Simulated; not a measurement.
Ge2Pt3: from a trial structure to a relaxed crystal

Level of theory: DFT PBE, scalar-relativistic, plane waves, PAW. Cutoff 420 eV, Γ-centred k mesh, Gaussian smearing, no spin polarisation in the final step.

The start puts Ge2Pt3 on the tetradymite structure type (R-3m, No. 166), with Ge in place of Bi, Pt in place of Te, at a guessed volume.

```xyz
5
Lattice="1.7205 0.9933 7.9755 -1.7205 0.9933 7.9755 0.0000 -1.9867 7.9755" Properties=species:S:1:pos:R:3 pbc="T T T"
Ge    0.0000    0.0000    9.5706
Ge    0.0000    0.0000   14.3558
Pt    0.0000    0.0000    0.0000
Pt    0.0000    0.0000    5.0126
Pt    0.0000    0.0000   18.9138
```

Cell and atoms relax at zero pressure; the relaxation can't lower the symmetry of the start. After a coarse first stage the cell is made exact in the group found at 0.06 Å.

Formation energies are uncorrected and refer to the elements' standard structures at the same level.

Q: Describe the relaxed structure.

A: It keeps R-3m (No. 166), but not the shape of the type it started on. Conventional cell: a = 4.042 Å, c = 17.689 Å. Ge has 3 Pt at 2.49 Å and 3 Pt at 2.66 Å; Pt on Wyckoff site a (1 atom of the primitive cell) has 6 Ge at 2.66 Å; Pt on Wyckoff site c (2 atoms of the primitive cell) is coordinated by 3 Ge at 2.49 Å and 3 Pt at 2.84 Å (next Pt at 3.17 Å).

```
Ge Pt
1.0
     2.02101    1.16683    5.89639
    -2.02101    1.16683    5.89639
     0.00000   -2.33366    5.89639
Ge Pt
2 3
Direct
  0.40576 0.40576 0.40576
  0.59424 0.59424 0.59424
  0.00000 0.00000 0.00000
  0.21242 0.21242 0.21242
  0.78758 0.78758 0.78758
```

Q: What are its volume, energy, density and gap?

A: The volume per atom is 16.69 Å³ and the density is 14.54 g/cm³. The energy over the elements is -0.22 eV/atom and the gap on the 12×12×12 mesh is 0 eV (a metal).

The final run used a 12×12×12 mesh on its 5-atom cell and 0.10 eV smearing. The k mesh leaves about 4 meV/atom of noise in metals. Spin–orbit coupling is left out. A structure relaxed within its symmetry needn't be a true minimum.

Cost: 5 timed runs behind this took 1.4 s to 6.6 min of wall time each (median 7.8 s), on one thread (processor not recorded). For example: PBE single point, 7.8 s; PBE cell relaxation (2 runs), 1.9 to 6.6 min each. This isn't a like-for-like benchmark. The program was a development build.
